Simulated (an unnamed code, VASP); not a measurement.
# MnO2: VASP beside the unnamed code

INCAR

```
  ALGO = Normal
  EDIFF = 1E-7
  ENCUT = 520
  GGA = PE
  ISIF = 2
  ISMEAR = 0
  LASPH = T
  LCHARG = T
  LDAU = T
  LDAUJ = 0 0
  LDAUL = 2 -1
  LDAUPRINT = 1
  LDAUTYPE = 2
  LDAUU = 3.9 0
  LELF = T
  LMAXMIX = 4
  LREAL = F
  LVHAR = T
  LWAVE = F
  NBANDS = 20
  NELM = 150
  PREC = Accurate
  SIGMA = 0.05
```

Contents of KPOINTS:

```
k-points
0
Gamma
  10 10 6
```

File POSCAR:

```
MnO2
1.0
    2.9203003366      0.0000000000      0.0000000000
   -1.4601501683      2.5290542782      0.0000000000
    0.0000000000      0.0000000000      5.5070216066
Mn O
1 2
Direct
    0.0000000000      0.0000000000      0.0000000000
    0.3333333333      0.6666666667      0.1728657965
    0.6666666667      0.3333333333      0.8271342035
```

Input for the unnamed code:

```yaml
crystal:
  lattice:
    - [2.9203003366, 0.0, 0.0]
    - [-1.4601501683, 2.5290542782, 0.0]
    - [0.0, 0.0, 5.5070216066]
  atoms:
    - { symbol: Mn, position: [0.0, 0.0, 0.0] }
    - { symbol: O, position: [0.3333333333, 0.6666666667, 0.1728657965] }
    - { symbol: O, position: [0.6666666667, 0.3333333333, 0.8271342035] }
basis:
  ecutwfc: 420
  ecutrho_ratio: 4
kpoints:
  mp_grid: { grid: [10, 10, 6] }
hamiltonian:
  xc: pbe
  hubbard: { sites: [{ species: Mn, l: d, u_eff: 3.9 }] }
scf:
  occupations: { method: gaussian, width: 0.05 }
output:
  forces: true
  stress: true
  eigenvalues: true
  populations: true
  hubbard: { sites: [{ species: Mn, l: d }] }
```

Alike in both runs: task single point; functional PBE; k mesh 10 × 10 × 6; occupations gaussian, width 0.05 eV; no spin polarisation; Hubbard terms Mn d U = 3.9 eV.

|  | VASP | unnamed code |
| --- | --- | --- |
| version | VASP 6.6.1 | unnamed code |
| potentials or method | VASP PAW PBE potentials, release 64 (Mn_pv, O) | scalar-relativistic, plane waves, PAW |
| plane-wave cutoff (eV) | 520 | 420 |
| valence electrons in the cell | 25 | 27 |

|  | VASP | unnamed code | unnamed code less VASP |
| --- | --- | --- | --- |
| gap on the k mesh at the Fermi level (eV) | none | none | - |
| pressure (GPa) | -10.2 | -7.6 | +2.67 |
| largest component of the traceless stress (GPa) | 4.36 | 3.28 | -1.077 |
| rms of the force components (eV/Å) | 0.353 | 0.265 | -0.0880 |

The programs project onto different local orbitals, so the same U acts differently. Atom by atom the forces differ by 0.088 eV/Å (rms over components). A gap of «none» marks a metal or a gap that the smearing closes. The two sets of potentials don't hold the same shells in valence. The unnamed code warned: «filled_band_counts_differ_across_k_points».

Caveats: an odd number of electrons without spin polarisation forces a metal; a magnetic or distorted state may lie lower; the run has no spin polarisation; U without spin polarisation on a metal has little footing. Spin polarisation is off, so any magnetic state and its effect on volume and gap are missing.

How long it took:

- unnamed code: 3.6 s of wall time on 2 threads of an Arm Neoverse V2, started by `dft run input.yaml --threads 2 --pin off --max-ram 2662MiB --backend cpu --events-out ev --progress --plain --runs-dir out`.

Each run was timed once on a shared host, so it is rough. A time includes anything else that the run computed. The unnamed code was a development build. These times show the scale of the cost.
